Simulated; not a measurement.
# Piezoelectric tensor of HgS

Theory: DFT PBE, scalar-relativistic, plane waves, PAW. Cutoff 420 eV, 6×6×6 k-points (Γ-centred), fixed occupations. No spin polarisation.

The cell, relaxed at this level:
```
Hg S
1.0
    -4.34370    4.34370    3.40845
     4.34370   -4.34370    3.40845
     4.34370    4.34370   -3.40845
Hg S
4 4
Direct
  0.49315 0.16362 0.13121
  0.03242 0.36194 0.86879
  0.83638 0.96758 0.32953
  0.63806 0.50685 0.67047
  0.56890 0.88123 0.98754
  0.89368 0.58136 0.01246
  0.11877 0.10632 0.68767
  0.41864 0.43110 0.31233
```

It was reached by relaxing an invented guess, and it needn't be the stable form of this composition. Spin–orbit coupling is left out, which matters for heavy elements. No dispersion correction is applied, so modes and constants that involve weak contacts between layers, chains or molecules come out too soft.

Question: Give the relaxed-ion proper piezoelectric stress tensor e_iJ (C/m², Voigt columns xx yy zz yz xz xy).

Answer:
```
x    0.000  0.000  0.000 -0.035 -0.005  0.000
y    0.000  0.000  0.000  0.005 -0.035  0.000
z   -0.015  0.015  0.000  0.000  0.000 -0.117
```
Signs follow the orientation of the cell as given.

Question: With the elastic constants (GPa, Voigt order)
C11 = 16.0, C12 = 2.6, C13 = 4.7, C16 = 0.8, C22 = 16.0, C23 = 4.7, C26 = -0.8, C33 = 5.3, C44 = 5.4, C55 = 5.4, C66 = 6.3 GPa; the others vanish.
find the strain coefficients d = e·C⁻¹ (pC/N).

Answer:
```
x     0.0   0.0   0.0  -6.6  -1.0   0.0
y     0.0   0.0   0.0   1.0  -6.6   0.0
z     0.0   0.0   0.0   0.0   0.0 -18.6
```

Time and hardware: the PBE elastic-constant run behind this (8 atoms in its input) took 36 min (wall time) on 4 threads of Arm Neoverse V1, with a peak memory of 1.7 GiB. The command was `dft run input.yaml --threads 4 --pin off --max-ram 8192MiB --backend cpu --events-out ev --progress --plain --runs-dir out`. The host was shared, and the program was a development build.
